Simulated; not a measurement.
# Sn, bcc: geometry optimisation

Level of theory: DFT, RPBE, plane waves (420 eV) with PAW, scalar-relativistic. The PAW files were generated under PBE, with cores re-solved for the functional.

k-point mesh 12×12×12, Fermi-Dirac smearing 0.1 eV, no spin polarisation. Cell and atoms relax.

Starting structure:

```
Sn
1.0
    -1.91373    1.91373    1.91373
     1.91373   -1.91373    1.91373
     1.91373    1.91373   -1.91373
Sn
1
Cartesian
  0.0000 0.0000 0.0000
```

**Question.** What cell does the relaxation end in?

**Answer.** Im-3m with a = 3.845 Å; 28.41 Å³ per atom against 28.03 at the start (1.3 %).

**Question.** How much energy does the relaxation gain?

**Answer.** 0.7 meV per atom.

Cost: the RPBE relaxation behind this took 4.3 s (wall time) on 2 threads of Intel Xeon Platinum 8175M (Skylake/Cascade Lake). The host was shared, so the time is rough. The program was a development build.
